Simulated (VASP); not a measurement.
# CdS (strained zincblende): one r²SCAN single-point calculation in two programs

```cif
data_structure
_symmetry_space_group_name_H-M 'P 1'
_symmetry_Int_Tables_number 1
_cell_length_a 4.1349
_cell_length_b 4.1349
_cell_length_c 4.2398
_cell_angle_alpha 59.157
_cell_angle_beta 59.157
_cell_angle_gamma 61.685
_cell_volume 51.19
loop_
_atom_site_label
_atom_site_type_symbol
_atom_site_fract_x
_atom_site_fract_y
_atom_site_fract_z
_atom_site_occupancy
Cd1 Cd 0.00000 0.00000 0.00000 1
S1 S 0.25000 0.25000 0.25000 1
```

Datasets and cutoffs are each program's own. VASP's cell holds 18 valence electrons and the unnamed code's 26. The unnamed code's stress includes a Pulay correction; VASP's doesn't.

Cutoffs: 520 eV in VASP, 500 eV in the unnamed code. k meshes: 8×8×8 and 8×8×8.

```tsv
	VASP	unnamed code
gap between bands v and c	1.42 eV	1.43 eV
least direct gap	1.42 eV	1.43 eV
pressure	-0.3 GPa	-0.6 GPa
```

Band v is the last that the valence electrons fill when counted band by band, and c is the next. Levels in eV from the top of v, the unnamed code:

| point | v−1 | v | c | c+1 |
| --- | --- | --- | --- | --- |
| Γ | -0.14 | 0.00 | 1.43 | 6.99 |
| X | -2.03 | -2.03 | 3.70 | 4.33 |
| K | -2.54 | -1.49 | 4.62 | 5.78 |
| L | -0.91 | -0.71 | 3.32 | 7.19 |
| W | -2.23 | -2.23 | 5.56 | 5.64 |

VASP:

| point | v−1 | v | c | c+1 |
| --- | --- | --- | --- | --- |
| Γ | -0.14 | 0.00 | 1.42 | 7.01 |
| X | -2.03 | -2.03 | 3.69 | 4.32 |
| K | -2.55 | -1.49 | 4.62 | 5.79 |
| L | -0.91 | -0.71 | 3.31 | 7.20 |
| W | -2.24 | -2.24 | 5.57 | 5.65 |

Cost: the r2SCAN single point behind this (2 atoms in its input) took 98 s (wall time) on one MPI rank of Intel Xeon Platinum 8488C. The command was `mpirun -np 1 vasp_std`. The host was shared, so the time is rough.
